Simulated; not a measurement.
Geometry optimisation: input, command and trajectory.

```yaml
crystal:
  lattice:
    - [3.5499126405, 0.0, 0.0]
    - [-1.7749563203, 3.0743145279, 0.0]
    - [0.0, 0.0, 5.0713041975]
  atoms:
    - { symbol: Zn, position: [0.0, 0.0, 0.0] }
    - { symbol: Zn, position: [0.0, 0.0, 0.5] }
    - { symbol: Pt, position: [0.3333333333, 0.6666666667, 0.25] }
    - { symbol: Pt, position: [0.6666666667, 0.3333333333, 0.75] }
basis:
  ecutwfc: 420
kpoints:
  mp_grid: { grid: [6, 6, 4] }
hamiltonian:
  xc: pbe
scf:
  occupations: { method: gaussian, width: 0.1 }
  lower_state_search: "off"
output:
  forces: true
  stress: true
  eigenvalues: true
relax:
  adjacent_minimum: "off"
  f_tol: 0.04
  max_steps: 70
  cell: { stress_tol: 0.4 }
```

```bash
dft run input.yaml --threads 1 --pin off --max-ram 2560MiB --backend cpu --events-out ev --progress --plain --runs-dir out
```

Theory: DFT PBE, scalar-relativistic, plane waves, PAW.

Of 6 frames 6 are shown, positions in Å and forces in eV/Å; the SCF threshold varies from step to step. Steps run on the plane waves of an earlier cell, with a Pulay correction in the pressure. The basis is chosen afresh for the last frame, the zero of the energies, and at times for earlier ones too; energy and pressure step there, also at an unchanged geometry. Here that happened at step 6 (-3 meV/atom, 0.1 GPa); the frames before carry an error of that size.

```xyz
4
Lattice="3.5499 0.0000 0.0000 -1.7750 3.0743 0.0000 0.0000 0.0000 5.0713" Properties=species:S:1:pos:R:3:forces:R:3 pbc="T T T" step=1 free_energy_over_end_meV_per_atom=268.72 pressure_GPa=37.11
Zn    0.0000    0.0000    0.0000    0.0000    0.0000    0.0000
Zn    0.0000    0.0000    2.5357    0.0000    0.0000    0.0000
Pt    0.0000    2.0495    1.2678    0.0000    0.0000    0.0000
Pt    1.7750    1.0248    3.8035    0.0000    0.0000    0.0000
4
Lattice="3.7229 0.0000 0.0000 -1.8615 3.2241 0.0000 0.0000 0.0000 5.2100" Properties=species:S:1:pos:R:3:forces:R:3 pbc="T T T" step=2 free_energy_over_end_meV_per_atom=27.47 pressure_GPa=8.19
Zn    0.0000    0.0000    0.0000    0.0000    0.0000    0.0000
Zn    0.0000    0.0000    2.6050    0.0000    0.0000    0.0000
Pt    0.0000    2.1494    1.3025    0.0000    0.0000    0.0000
Pt    1.8615    1.0747    3.9075    0.0000    0.0000    0.0000
4
Lattice="3.7962 0.0000 0.0000 -1.8981 3.2876 0.0000 0.0000 0.0000 5.2003" Properties=species:S:1:pos:R:3:forces:R:3 pbc="T T T" step=3 free_energy_over_end_meV_per_atom=5.41 pressure_GPa=2.03
Zn    0.0000    0.0000    0.0000    0.0000    0.0000    0.0000
Zn    0.0000    0.0000    2.6002    0.0000    0.0000    0.0000
Pt    0.0000    2.1918    1.3001    0.0000    0.0000    0.0000
Pt    1.8981    1.0959    3.9002    0.0000    0.0000    0.0000
4
Lattice="3.8364 0.0000 0.0000 -1.9182 3.3224 0.0000 0.0000 0.0000 5.1399" Properties=species:S:1:pos:R:3:forces:R:3 pbc="T T T" step=4 free_energy_over_end_meV_per_atom=2.73 pressure_GPa=0.45
Zn    0.0000    0.0000    0.0000    0.0000    0.0000    0.0000
Zn    0.0000    0.0000    2.5700    0.0000    0.0000    0.0000
Pt    0.0000    2.2149    1.2850    0.0000    0.0000    0.0000
Pt    1.9182    1.1075    3.8549    0.0000    0.0000    0.0000
4
Lattice="3.8433 0.0000 0.0000 -1.9216 3.3284 0.0000 0.0000 0.0000 5.1379" Properties=species:S:1:pos:R:3:forces:R:3 pbc="T T T" step=5 free_energy_over_end_meV_per_atom=2.68 pressure_GPa=-0.02
Zn    0.0000    0.0000    0.0000    0.0000    0.0000    0.0000
Zn    0.0000    0.0000    2.5689    0.0000    0.0000    0.0000
Pt    0.0000    2.2189    1.2845    0.0000    0.0000    0.0000
Pt    1.9216    1.1095    3.8534    0.0000    0.0000    0.0000
4
Lattice="3.8433 0.0000 0.0000 -1.9216 3.3284 0.0000 0.0000 0.0000 5.1379" Properties=species:S:1:pos:R:3:forces:R:3 pbc="T T T" step=6 free_energy_over_end_meV_per_atom=0.00 pressure_GPa=0.07
Zn    0.0000    0.0000    0.0000    0.0000    0.0000    0.0000
Zn    0.0000    0.0000    2.5689    0.0000    0.0000    0.0000
Pt    0.0000    2.2189    1.2845    0.0000    0.0000    0.0000
Pt    1.9216    1.1095    3.8534    0.0000    0.0000    0.0000
```

The start puts this composition into another compound's structure type, which needn't suit it. At the end the space group is P6_3/mmc (tolerance 0.05 Å).

The run took 18 s on 1 thread of Intel(R) Xeon(R) Platinum 8259CL CPU @ 2.50GHz (Skylake/Cascade Lake), on a shared host, peak memory 0.42 GiB.

The k mesh is coarse. Spin–orbit coupling is left out, which can shift energies with elements as heavy as these.